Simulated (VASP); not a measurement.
# B9HN10 in VASP: notebook

The runs below take B9HN10 through single point, with PBEsol.

All numbers are computed with VASP 6.6.1; they aren't measurements. Logs are shortened: lines on timing, memory, paths and dates and some standing lists are left out, and cuts for length are marked.

### 1 The structure

The cell holds a slab with vacuum, 20 atoms: a = 7.530 Å, b = 7.530 Å, c = 13.000 Å, α = 90.00°, β = 90.00°, γ = 120.00°.

The cell was built by a generator and needn't be a form met in nature.

### 2 Single point, PBEsol

File INCAR:

```
ALGO = Fast
EDIFF = 1E-6
ENCUT = 520
GGA = PS
ISIF = 2
ISMEAR = -1
LASPH = T
LCHARG = F
LREAL = Auto
LWAVE = F
NBANDS = 55
NELM = 100
PREC = Accurate
SIGMA = 0.05
```

File KPOINTS:

```
k-points
0
Gamma
  2 2 1
```

File POSCAR:

```
B9HN10
1.0
    7.5300000000      0.0000000000      0.0000000000
   -3.7650000000      6.5211710000      0.0000000000
    0.0000000000      0.0000000000     13.0000000000
B N H
9 10 1
Direct
   -0.0102736961     -0.0017259388      0.0757355394
   -0.0130217976      0.3288352616      0.0690820922
   -0.0206197735      0.6576273595      0.0791865717
    0.3245642209      0.0048722247      0.1069822175
    0.3204905394      0.3280220120      0.0718475140
    0.3231653005      0.6579809634      0.0774668945
    0.6546114141     -0.0011813428      0.0763828870
    0.6528292886      0.3281737826      0.0735154659
    0.6541521081      0.6625070708      0.0757016380
    0.2091308276      0.1098947087      0.0781491265
    0.2098345085      0.4402492155      0.0674307655
    0.2048257305      0.7643707606      0.0935837373
    0.5462005161      0.1097642386      0.0807447526
    0.5432595218      0.4413785835      0.0742549032
    0.5429527893      0.7742683808      0.0784354543
    0.8766627440      0.1077536451      0.0705906771
    0.8753131969      0.4398546118      0.0693047209
    0.8762734397      0.7740258254      0.0771905143
    0.2452794126      0.8675203752      0.2005042992
    0.3555467085      0.8413088619      0.2323722290
```

Potentials or basis: VASP PAW PBE potentials, release 64 (B, N, H).

Command:

```bash
cat potpaw_PBE.64/B/POTCAR potpaw_PBE.64/N/POTCAR potpaw_PBE.64/H/POTCAR > POTCAR
mpirun -np 1 vasp_std > vasp.out
```

OUTCAR:

```text
EDIFF = 1E-6
   ENCUT = 520
   GGA = PS
   ISIF = 2
   ISMEAR = -1
   LASPH = T
   LREAL = Auto
   NELM = 100
   PREC = Accurate

 ion  position               nearest neighbor table
   1  0.990  0.998  0.076-  10 1.43  16 1.45  18 1.46
   2  0.987  0.329  0.069-  16 1.44  17 1.45  11 1.45
   3  0.979  0.658  0.079-  17 1.43  18 1.43  12 1.48
   4  0.325  0.005  0.107-  13 1.49  10 1.49  19 1.51  12 1.58
   5  0.320  0.328  0.072-  10 1.42  14 1.45  11 1.45
   6  0.323  0.658  0.077-  11 1.43  15 1.43  12 1.48
   7  0.655  0.999  0.076-  13 1.43  16 1.45  15 1.46
   8  0.653  0.328  0.074-  13 1.43  17 1.45  14 1.45
   9  0.654  0.663  0.076-  14 1.44  18 1.45  15 1.45
  10  0.209  0.110  0.078-   5 1.42   1 1.43   4 1.49
  11  0.210  0.440  0.067-   6 1.43   2 1.45   5 1.45
  12  0.205  0.764  0.094-   6 1.48   3 1.48  19 1.55   4 1.58
  13  0.546  0.110  0.081-   8 1.43   7 1.43   4 1.49
  14  0.543  0.441  0.074-   9 1.44   8 1.45   5 1.45
  15  0.543  0.774  0.078-   6 1.43   9 1.45   7 1.46
  16  0.877  0.108  0.071-   2 1.44   7 1.45   1 1.45
  17  0.875  0.440  0.069-   3 1.43   8 1.45   2 1.45
  18  0.876  0.774  0.077-   3 1.43   9 1.45   1 1.46
  19  0.245  0.868  0.201-  20 1.03   4 1.51  12 1.55
  20  0.356  0.841  0.232-  19 1.03

  LATTYP: Found a hexagonal cell.
 ALAT       =     7.5300000000
 C/A-ratio  =     1.7264276228

  Lattice vectors:

 A1 = (   7.5300000000,   0.0000000000,   0.0000000000)
 A2 = (  -3.7650000000,   6.5211710000,   0.0000000000)
 A3 = (   0.0000000000,   0.0000000000,  13.0000000000)

Analysis of symmetry for initial positions (statically):
=====================================================================
 Subroutine PRICEL returns:
 Original cell was already a primitive cell.

 Routine SETGRP: Setting up the symmetry group for a
 hexagonal supercell.

 Subroutine GETGRP returns: Found  1 space group operations
 (whereof  1 operations were pure point group operations)
 out of a pool of 24 trial point group operations.

The static configuration has the point symmetry C_1 .

Analysis of symmetry for dynamics (positions and initial velocities):
=====================================================================
 Subroutine PRICEL returns:
 Original cell was already a primitive cell.

 Routine SETGRP: Setting up the symmetry group for a
 hexagonal supercell.

 Subroutine GETGRP returns: Found  1 space group operations
 (whereof  1 operations were pure point group operations)
 out of a pool of 24 trial point group operations.

The dynamic configuration has the point symmetry C_1 .

 Subroutine INISYM returns: Found  1 space group operations
 (whereof  1 operations are pure point group operations),
 and found     1 'primitive' translations

----------------------------------------------------------------------------------------

                                     Primitive cell

  volume of cell :     638.3574

  direct lattice vectors                    reciprocal lattice vectors
     7.530000000  0.000000000  0.000000000     0.132802125  0.076673346  0.000000000
    -3.765000000  6.521171000  0.000000000     0.000000000  0.153346692  0.000000000
     0.000000000  0.000000000 13.000000000     0.000000000  0.000000000  0.076923077

  length of vectors
     7.530000000  7.529999748 13.000000000     0.153346687  0.153346692  0.076923077

  position of ions in fractional coordinates (direct lattice)
     0.989726304  0.998274061  0.075735539
     0.986978202  0.328835262  0.069082092
     0.979380226  0.657627359  0.079186572
     0.324564221  0.004872225  0.106982217
     0.320490539  0.328022012  0.071847514
     0.323165301  0.657980963  0.077466894
[... 12 lines left out ...]
     0.245279413  0.867520375  0.200504299
     0.355546709  0.841308862  0.232372229

  ion indices of the primitive-cell ions
   primitive index   ion index
                 1           1
                 2           2
                 3           3
                 4           4
                 5           5
                 6           6
[... 12 lines left out ...]
                19          19
                20          20

----------------------------------------------------------------------------------------

 KPOINTS: k-points

Automatic generation of k-mesh.
 Grid dimensions read from file:
 generate k-points for:    2    2    1

 Generating k-lattice:

  Cartesian coordinates                     Fractional coordinates (reciprocal lattice)
     0.066401062  0.038336673  0.000000000     0.500000000  0.000000000  0.000000000
     0.000000000  0.076673346  0.000000000     0.000000000  0.500000000  0.000000000
     0.000000000  0.000000000  0.076923077     0.000000000  0.000000000  1.000000000

  Length of vectors
     0.076673343  0.076673346  0.076923077

  Shift w.r.t. Gamma in fractional coordinates (k-lattice)
     0.000000000  0.000000000  0.000000000

 Subroutine IBZKPT returns following result:
 ===========================================

 Found      4 irreducible k-points:

 Following reciprocal coordinates:
            Coordinates               Weight
  0.000000  0.000000  0.000000      1.000000
  0.500000  0.000000  0.000000      1.000000
  0.000000  0.500000  0.000000      1.000000
  0.500000  0.500000  0.000000      1.000000
   k-points           NKPTS =      4   k-points in BZ     NKDIM =      4   number of bands    NBANDS=     55
   number of dos      NEDOS =    301   number of ions     NIONS =     20
   total plane-waves  NPLWV = 307328
   dimension x,y,z NGX =    56 NGY =   56 NGZ =   98
   dimension x,y,z NGXF=   112 NGYF=  112 NGZF=  196
   ions per type =               9  10   1
   NGX,Y,Z   is equivalent  to a cutoff of  12.36, 12.36, 12.53 a.u.
   NGXF,Y,Z  is equivalent  to a cutoff of  24.73, 24.73, 25.06 a.u.
 SYSTEM =  unknown system
   PREC   = accura    normal or accurate (medium, high low for compatibility)
   ISTART =      0    job   : 0-new  1-cont  2-samecut
   ICHARG =      2    charge: 1-file 2-atom 10-const
   ISPIN  =      1    spin polarized calculation?
   LNONCOLLINEAR =      F non collinear calculations
   LSORBIT =      F    spin-orbit coupling
   LASPH  =      T    aspherical Exc in radial PAW
   ENCUT  =  520.0 eV  38.22 Ry    6.18 a.u.  14.00 14.00 24.17*2*pi/ulx,y,z
   NELM   =    100;   NELMIN=  2; NELMDL= -5     # of ELM steps
   EDIFF  = 0.1E-05   stopping-criterion for ELM
   LREAL  =      T    real-space projection
   EDIFFG = 0.1E-04   stopping-criterion for IOM
   NSW    =      0    number of steps for IOM
[... 5 lines left out ...]
   TEBEG  =    0.0;   TEEND  =   0.0 temperature during run
   PSTRESS=    0.0 pullay stress
   NELECT =      78.0000    total number of electrons
   NUPDOWN=      -1.0000    fix difference up-down
   EMIN   =  10.00;   EMAX   =-10.00  energy-range for DOS
   EFERMI =   0.00;   METHOD = LEGACY
   ISMEAR =    -1;   SIGMA  =   0.05  broadening in eV -4-tet -1-fermi 0-gaus
   EFERMI_NEDOS =   21; number of points for ismear=-14 and -15
   IALGO  =     68    algorithm
   IMIX   =      4    mixing-type and parameters
     AMIX     =   0.40;   BMIX     =  1.00
     AMIX_MAG =   1.60;   BMIX_MAG =  1.00
  volume/ion in A,a.u.               =      31.92       215.39
  Fermi-wavevector in a.u.,A,eV,Ry     =   0.812366  1.535149  8.979008  0.659938
  Thomas-Fermi vector in A             =   1.921895
   LORBIT       =      0    0 simple, 1 ext, 2 COOP (PROOUT), +10 PAW based schemes
   GGA     = PS    functional components
   LHFCALC =     F    Hartree Fock is set to
   AEXX    =    0.0000 exact exchange contribution
   IVDW    =     0    specifies the selected vdW correction
   LEPSILON=     F    determine dielectric tensor
   LRPA    =     F    only Hartree local field effects (RPA)
 non-spin polarized calculation
 RMM-DIIS sequential band-by-band and
  energy-cutoff  :      520.00
  volume of cell :      638.36
 maximum number of plane-waves:     17178
   NGX = 29   NGY = 29   NGZ = 49

 number of electron      78.0000003 magnetization

 Free energy of the ion-electron system (eV)
  ---------------------------------------------------
  ext. energy  EPLUGINS =         0.00000000
  ---------------------------------------------------
  free energy    TOTEN  =      -173.90082146 eV

  energy without entropy =     -173.90082146  energy(sigma->0) =     -173.90082146

 E-fermi :  -2.2136     XC(G=0):  -3.4405

 val. band max:       -3.3861498298   @ k =   0.0000   0.5000   0.0000
 cond. band min:       0.0353969763   @ k =   0.0000   0.5000   0.0000
 fundamental gap:      3.4215468061
 Fermi energy:        -2.2136271607

 k-point     1 :       0.0000    0.0000    0.0000
  band No.  band energies     occupation
      1     -22.8419      2.00000
      2     -20.9661      2.00000
      3     -19.6001      2.00000
      4     -19.5598      2.00000
      5     -19.4089      2.00000
      6     -19.3364      2.00000
[... 43 lines left out ...]
     50       3.4160      0.00000
     51       3.8811      0.00000

 k-point     2 :       0.5000    0.0000    0.0000
  band No.  band energies     occupation
      1     -22.8113      2.00000
      2     -20.8750      2.00000
      3     -20.4174      2.00000
      4     -19.8604      2.00000
      5     -19.2400      2.00000
      6     -18.4813      2.00000
[... 43 lines left out ...]
     50       3.5720      0.00000
     51       3.6652      0.00000

 k-point     3 :       0.0000    0.5000    0.0000
  band No.  band energies     occupation
      1     -22.8116      2.00000
      2     -20.8697      2.00000
      3     -20.4128      2.00000
      4     -19.9099      2.00000
      5     -19.1685      2.00000
      6     -18.5196      2.00000
[... 43 lines left out ...]
     50       3.6698      0.00000
     51       3.8539      0.00000

 k-point     4 :       0.5000    0.5000    0.0000
  band No.  band energies     occupation
      1     -22.8116      2.00000
      2     -20.8701      2.00000
      3     -20.4144      2.00000
      4     -19.8734      2.00000
      5     -19.2466      2.00000
      6     -18.4627      2.00000
[... 43 lines left out ...]
     50       3.5881      0.00000
     51       3.6795      0.00000
 [bands above 51 left out]

------------------------ aborting loop because EDIFF is reached ----------------------------------------

  FORCE on cell =-STRESS in cart. coord.  units (eV):
  Direction    XX          YY          ZZ          XY          YZ          ZX
  --------------------------------------------------------------------------------------
  -------------------------------------------------------------------------------------
  Total        0.8346845      1.2814036     -0.0359184      0.2607373      0.0055616      0.0301205
  in kB        2.0949276      3.2161228     -0.0901497      0.6544100      0.0139588      0.0755978
  external PRESSURE =       1.7403002 kB  Pullay stress =       0.0000000 kB

 VOLUME and BASIS-vectors are now :
 -----------------------------------------------------------------------------
  energy-cutoff  :      520.00
  volume of cell :      638.36
      direct lattice vectors                 reciprocal lattice vectors
     7.530000000  0.000000000  0.000000000     0.132802125  0.076673346  0.000000000
    -3.765000000  6.521171000  0.000000000     0.000000000  0.153346692  0.000000000
     0.000000000  0.000000000 13.000000000     0.000000000  0.000000000  0.076923077

 POSITION                                       TOTAL-FORCE (eV/Angst)
 -----------------------------------------------------------------------------------
      3.69414      6.50992      0.98456         0.001973     -0.008873      0.001356
      6.19388      2.14439      0.89807         0.000074      0.003841     -0.004942
      4.89877      4.28850      1.02943         0.006655      0.002960     -0.020280
      2.42562      0.03177      1.39077        -0.015957      0.043554     -0.029585
      1.17829      2.13909      0.93402        -0.004644     -0.000930     -0.004785
     -0.04386      4.29081      1.00707        -0.012324      0.003918     -0.023113
[... 12 lines left out ...]
     -1.41926      5.65725      2.60656         0.007772      0.004593      0.080229
     -0.49026      5.48632      3.02084         0.010117     -0.002760      0.035223
 -----------------------------------------------------------------------------------
    total drift:                               -0.003060     -0.002962     -0.000966

  FREE ENERGIE OF THE ION-ELECTRON SYSTEM (eV)
  ---------------------------------------------------
  free  energy   TOTEN  =      -173.9008214553 eV

  energy  without entropy=     -173.9008214552  energy(sigma->0) =     -173.90082146
```

Run time: 3.5 min. Hardware: 1 thread of Intel Xeon Platinum 8488C (Sapphire Rapids), shared host; peak memory 0.71 GiB.

Results:

| Item | Value |
| --- | --- |
| Free energy | -173.9008 eV |
| Largest force | 0.081 eV/Å |
| Band gap on the k mesh | 3.42 eV, direct |

Forces in eV/Å, atoms in the order of the input:
```
B    0.002 -0.009  0.001
B    0.000  0.004 -0.005
B    0.007  0.003 -0.020
B   -0.016  0.044 -0.030
B   -0.005 -0.001 -0.005
B   -0.012  0.004 -0.023
B    0.003 -0.005  0.004
B    0.006  0.002 -0.009
B    0.002  0.003  0.007
N    0.000 -0.006 -0.003
N   -0.004 -0.004  0.004
N   -0.008 -0.045 -0.035
N    0.006 -0.010 -0.006
N    0.000  0.002 -0.001
N    0.005  0.011  0.002
N   -0.008 -0.002 -0.006
N    0.004 -0.002  0.006
N    0.001  0.010  0.002
N    0.008  0.005  0.080
H    0.010 -0.003  0.035
```

Caveat: the k mesh is coarse (spacing up to 0.48 Å⁻¹), so the values aren't converged; the PAW data sets were made with another functional, which shifts forces and pressure a little.

### 3 Single point, PBEsol

File INCAR:

```
SYSTEM = B9HN10
ALGO = Fast
EDIFF = 1E-6
ENCUT = 520
GGA = PS
ISIF = 2
ISMEAR = -1
LASPH = .TRUE.
LCHARG = .FALSE.
LREAL = Auto
LWAVE = .FALSE.
NBANDS = 55
NELM = 100
PREC = Accurate
SIGMA = 0.05
```

File KPOINTS:

```
k-points
0
G
  2 2 1
  0 0 0
```

File POSCAR:

```
B9HN10
1.0
    7.5300000000      0.0000000000      0.0000000000
   -3.7650000000      6.5211710000      0.0000000000
    0.0000000000      0.0000000000     13.0000000000
B N H
9 10 1
Direct
   -0.0088873226      0.0005520481      0.0768923077
   -0.0107566746      0.3252329988      0.0690076923
   -0.0190719813      0.6555877771      0.0786307692
    0.3244486841     -0.0018861643      0.1056153846
    0.3227913153      0.3297260569      0.0708461538
    0.3223437627      0.6593754404      0.0712307692
    0.6490373663     -0.0008894108      0.0718230769
    0.6536113064      0.3261070749      0.0747307692
    0.6555834472      0.6644205466      0.0725692308
    0.2139974791      0.1080480791      0.0811153846
    0.2133009450      0.4398289816      0.0694230769
    0.2048753956      0.7690336598      0.0830384615
    0.5462476061      0.1139825961      0.0863384615
    0.5469089064      0.4393689416      0.0780846154
    0.5441601027      0.7712418521      0.0697846154
    0.8774953165      0.1109003276      0.0727692308
    0.8754981671      0.4435859756      0.0732153846
    0.8795423738      0.7745694753      0.0736923077
    0.2378881497      0.8537577070      0.1983538462
    0.3404064002      0.8154210340      0.2323230769
```

Potentials or basis: VASP PAW PBE potentials, release 64 (B, N, H).

Command:

```bash
cat potpaw_PBE.64/B/POTCAR potpaw_PBE.64/N/POTCAR potpaw_PBE.64/H/POTCAR > POTCAR
mpirun -np 1 vasp_std > vasp.out
```

Wall time 4.6 min (1 thread of Intel Xeon Platinum 8488C (Sapphire Rapids), shared host); peak memory 0.71 GiB.

Results (log left out):

```
Free energy            : -173.3690 eV
Largest force          : 2.960 eV/Å
Band gap on the k mesh : 3.25 eV, direct
```

Forces in eV/Å, atoms in the order of the input:
```
B    0.826 -0.497 -0.202
B   -1.173  2.033  0.568
B   -1.126  1.306 -0.357
B   -0.770  0.785  0.459
B    1.340 -1.044  0.937
B    0.590 -0.346  0.067
B    1.423  0.060  0.693
B   -0.165  1.563  0.654
B    1.452 -1.038  0.127
N   -1.741  0.886 -0.433
N   -1.010  0.251 -0.492
N    1.581 -0.676  0.607
N    1.136 -2.061 -0.752
N   -1.280  1.041 -0.705
N   -1.675  1.413  0.010
N   -0.282 -1.592 -0.436
N    1.795 -2.301 -0.488
N   -0.886  0.345  0.237
N    0.317 -0.216 -0.083
H   -0.354  0.089 -0.413
```

Levels at points of the mesh, in eV from the valence-band top:
```tsv
k point	band 35	band 36	band 37	band 38	band 39	band 40	band 41	band 42	band 43	band 44
(0.00, 0.00, 0.00)	-1.65	-1.55	-1.02	-0.25	-0.15	3.54	4.22	4.49	5.07	5.65
(0.50, 0.00, 0.00)	-1.59	-1.52	-1.33	-0.87	-0.12	3.48	4.65	5.02	5.07	5.18
(0.00, 0.50, 0.00)	-1.58	-1.35	-1.23	-0.98	0.00	3.25	4.52	5.06	5.09	5.27
(0.50, 0.50, 0.00)	-1.67	-1.25	-1.19	-0.85	-0.26	3.55	4.55	4.87	5.09	5.18
```

Caveat: the k mesh is coarse (spacing up to 0.48 Å⁻¹), so the values aren't converged; the PAW data sets were made with another functional, which shifts forces and pressure a little.

(Part 1 of 2 ends here.)
